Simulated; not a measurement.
Theory: DFT PBE, scalar-relativistic, plane waves, PAW. Cutoff 420 eV, Γ-centred meshes of about 0.25 Å⁻¹ or finer for metals and 0.3 Å⁻¹ for insulators (2π included), Gaussian smearing. No spin polarisation.

A search for Al5Cu3 relaxed 24 candidates briefly (structure types from databases with the species swapped, cells proposed by chemical analogy and random cells on Wyckoff sites, of up to 8 atoms) and refined the best few, then tested the leader with random kicks.

Energies over the elements count from the elements' standard structures at the same level, with no fitted energy shifts.

**Question.** Which structure came out lowest?

**Answer.** Space group R-3m (No. 166), trigonal, a = 4.121 Å, c = 25.102 Å. Al on a site of symmetry 3m has 4 Cu at 2.52–2.56 Å and 6 Al at 2.86–2.90 Å; Al on a site of symmetry -3m is surrounded by 6 Cu at 2.51 Å and 6 Al at 2.97 Å; Al on a second site of symmetry 3m is surrounded by 1 Cu at 2.41 Å, 4 Cu at 2.57 Å and 6 Al at 2.86–2.97 Å; Cu on a site of symmetry -3m has 8 Al at 2.41–2.52 Å; around Cu on a site of symmetry 3m lie 8 Al at 2.51–2.57 Å and 3 Cu at 2.86 Å. It came from a cell proposed by chemical analogy (R-3m). The next of the refined candidates lies 69 meV/atom higher. Its energy over the elements is −0.19 eV/atom, and it has no gap on the mesh. Its phonons weren't computed. With its atoms moved at random it came back. 3 other screened cells within 0.15 eV/atom of the leader went unrefined.

```xyz
8
Lattice="2.0603 1.1895 8.3673 -2.0603 1.1895 8.3673 0.0000 -2.3791 8.3673" Properties=species:S:1:pos:R:3 pbc="T T T"
Al    0.0000    0.0000   20.0934
Al    0.0000    0.0000    5.0086
Al    0.0000    0.0000    0.0000
Al    0.0000    0.0000   10.1399
Al    0.0000    0.0000   14.9621
Cu    0.0000    0.0000   12.5510
Cu    0.0000    0.0000    7.5701
Cu    0.0000    0.0000   17.5320
```

It is the lowest that this search found, not a proven ground state; larger cells weren't tried, and a mixture of other phases may lie lower. The runs of the search kept here took about 220 CPU minutes on Arm Neoverse V2, a shared host. Some candidate types were left out of the draw beforehand, so a known form may be missing.

The coordinates describe a CsCl-type lattice stacked along its body diagonal, with Al filling one sublattice and Cu only part of the other. The excess of Al is thus taken up by ordered Cu vacancies rather than by Al on Cu sites, the same principle as in Ni2Al3. Each Cu keeps its cube of Al, while every Al borders empty sites, which accounts for the differing Al environments.

The likely reason is electronic as well as steric: a vacancy adds no valence electrons, whereas Al in place of Cu would raise the electron count per lattice cell and put a larger atom on the site. The negative energy over the elements fits the well-known affinity of Al for Cu, in which Al sp states mix with Cu states, and metallic character is expected for such a compound. The 69 meV/atom to the next refined candidate can't be read as the cost of disordering the vacancies, since that structure isn't identified as another arrangement of them.
